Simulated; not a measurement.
Structure: an ordered 8-atom cell of Ga2PN on the wurtzite lattice (Pmc2_1), at its r2SCAN minimum. The symmetry is Pmc2_1 (No. 26, orthorhombic); a = 3.513 Å, b = 6.087 Å, c = 5.757 Å in the conventional setting, 15.39 Å³ an atom. N has 4 Ga at 1.97–2.04 Å; P has 4 Ga at 2.30–2.35 Å; Ga has 2 N at 1.97–1.98 Å and 2 P at 2.30 Å; Ga has 2 N at 2.04 Å and 2 P at 2.34–2.35 Å.

```cif
data_structure
_symmetry_space_group_name_H-M 'Pmc2_1'
_symmetry_Int_Tables_number 26
_cell_length_a 3.5130
_cell_length_b 6.0870
_cell_length_c 5.7573
_cell_angle_alpha 90.000
_cell_angle_beta 90.000
_cell_angle_gamma 90.000
_cell_volume 123.11
loop_
_atom_site_label
_atom_site_type_symbol
_atom_site_symmetry_multiplicity
_atom_site_Wyckoff_symbol
_atom_site_fract_x
_atom_site_fract_y
_atom_site_fract_z
_atom_site_occupancy
N1 N 2 a 0.00000 0.65199 0.00001 1
P1 P 2 b 0.50000 0.17092 0.00119 1
Ga1 Ga 2 a 0.00000 0.63669 0.34346 1
Ga2 Ga 2 b 0.50000 0.20412 0.40534 1
```

The questions ask for values computed with an electronic-structure code on this geometry. The cell comes from a prototype generator: it can be a known phase or a hypothetical one. No magnetic order is allowed.

Given (8×4×4 mesh): With PBE the valence top lies at Y–Γ (0.60 of the way from Y) and the conduction bottom at Γ, 0.23 eV higher; the smallest vertical gap, at Γ, is 0.27 eV.

**Question.** Estimate the gap with PBE+SOC on 8×4×4.

**Answer.** With PBE+SOC the valence top lies at Y–Γ (0.57 of the way from Y) and the conduction bottom at Γ, 0.23 eV higher; the smallest vertical gap, at Γ, is 0.27 eV. The gap differs by 0.00 eV from PBE's.

**Question.** What does HSE06 give for the gap (4×4×4 mesh)?

**Answer.** HSE06 gives an indirect gap of 1.07 eV, from Y–Γ (0.57 of the way from Y) to Γ; the least direct gap is 1.11 eV at Γ. The gap differs by +0.84 eV from PBE's.

**Question.** Estimate the gap with PBE0 on 4×4×4.

**Answer.** With PBE0 the valence top lies at Y–Γ (0.57 of the way from Y) and the conduction bottom at Γ, 1.74 eV higher; the smallest vertical gap, at Γ, is 1.78 eV. The gap differs by +1.51 eV from PBE's.

**Question.** Roughly how does the cost of the PBE0 run (4×4×4) compare with r2SCAN's (8×4×4)?

**Answer.** About 8 times as much (12 core-minutes against 90 core-seconds, on 4 threads of Arm Neoverse V1, with other jobs on the host).

Only the levels marked +SOC include spin-orbit coupling.

Where an edge lies off the special points, it is a point of the mesh or the k point where a search put PBE's edge or least direct gap, reused for the other functionals, whose own edges may lie a little apart; PBE's own value is read along its path and can be a few hundredths of an eV high.

The meshes of the hybrids are coarse, so their gaps aren't converged to the digits shown.
